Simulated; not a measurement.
## Charge transition levels of Cl started on an O site next to H started in the widest void in wurtzite ZnO

Supercell of 97 atoms (a = 9.690 Å, b = 11.189 Å, c = 10.429 Å, α = 90.00°, β = 90.00°, γ = 90.00°), the single k point (¼, ¼, ¼) without its symmetry partners, the program with PAW and plane waves, without spin–orbit coupling. Each charge state was relaxed with PBEsol; other functionals are single points on PBEsol atoms; where several starts ran, each row takes the lowest. The valence top and gap of the host come from its small cell on a dense mesh, with the band extrema sought between the mesh points, lined up by the mean potential. Energies hold the monopole and alignment terms (assumed dielectric constant 8.3) and put the Fermi level at the host's valence top.

PBEsol (host gap 0.70 eV):

```tsv
charge	energy less that of q = +1 (eV)	moment (μB)	nearest atoms to the placed atom or the middle of the vacant sites (Å)
+1*	0.000	1.0	Zn 2.34, Zn 2.36, Zn 2.37, Zn 2.41
0*	0.812	0 (no spin)	Zn 2.31, Zn 2.35, Zn 2.36, Zn 2.43
```

Problem. Where do the PBEsol transition levels lie? A level (q/q′) is [E(q′) − E(q)]/(q − q′).

Solution. Among the charges computed, from the valence top: (+1/0) at 0.81 eV (with a starred state), above the gap.

HSE06 (host gap 2.53 eV):

| charge | energy less that of q = +1 (eV) | moment (μB) | nearest atoms to the placed atom or the middle of the vacant sites (Å) |
| --- | --- | --- | --- |
| +1 | 0.000 | 1.0 | Zn 2.34, Zn 2.36, Zn 2.37, Zn 2.41 |
| 0 | 1.837 | 0 (no spin) | Zn 2.31, Zn 2.35, Zn 2.36, Zn 2.43 |

Problem. Where do the HSE06 transition levels lie? A level (q/q′) is [E(q′) − E(q)]/(q − q′).

Solution. Among the charges computed, from the valence top: (+1/0) at 1.84 eV.

Problem. By HSE06 the formation energies against the elements at the valence top are 2.34 eV (q = +1), 4.17 eV (q = 0). Which of these states is stable with the Fermi level 1.90 eV above the valence top?

Solution. E(q) + q·E_F gives 4.24 eV (q = +1), 4.17 eV (q = 0), so q = 0 (charges beyond the list could lie lower).

* the charge sits partly or wholly in a band of the host, so this cell can't place a level with this state, and a match or miss with it says little.

A level within a few tenths of an eV of an edge may be shallow, or near the edge only because that functional's gap is too small. A cell of this size at one k point can't place a shallow carrier.

Semilocal functionals tend to spread a hole or an electron that a hybrid traps, and a hybrid on PBEsol atoms lacks the distortion that traps it.

Each state relaxed from few starts and may have missed a lower structure; the structure can change with the charge, also beyond the atoms listed.

By PBEsol the host's top filled band at this k point lies 0.10 eV below the valence top and its lowest empty band 0.96 eV above the conduction edge. A charge in those bands shifts the levels by as much, and the point-charge term doesn't apply to it.

A level outside the gap means that one of its two charge states isn't stable for a Fermi level in the gap, in this cell.

In HSE06 the (+1/0) level at 1.84 eV lies high in the gap but well below the conduction edge, so of the two charges computed the neutral one is favoured only in n-type material. This sits oddly with the textbook picture, in which Cl on an O site and interstitial H are both shallow donors. Each brings one electron more than the host bonds need, so the pair should readily give up both, and the +1 state, with its moment of 1.0 μB, still keeps one. A likely reason for the deep level is that H stayed in the void instead of forming an O–H bond. The level would then reflect H changing from a neutral atom to a hydride beside ionized Cl, rather than the binding of a shallow donor electron. The Zn distances around Cl barely change with charge, which fits an electron added away from Cl but doesn't locate it. Without the +2 state, the calculation can't show whether +1 is ever the stable charge or is bypassed by a direct two-electron transition.

Wall times, where recorded: PBEsol single point (6 runs, 2 to 96 atoms), 1.5 to 24 s each on 7 to 8 threads, plus one NVIDIA GB300 GPU for 5 of the runs; PBEsol relaxation (2 runs, 97 atoms), 6.7 to 8.5 s each on one NVIDIA GB200 GPU, with 8 threads; HSE06 single point (8 runs, 2 to 97 atoms), 2.8 s to 14 min each on 7 to 8 threads, plus one NVIDIA GB200 or GB300 GPU for 7 of the runs. They ran on 7 to 8 threads of Arm Neoverse V2 (where recorded), plus one NVIDIA GB200 or GB300 GPU for 14 of the runs. This isn't a like-for-like benchmark. Some machines were shared, so the times are rough. The program was a development build.
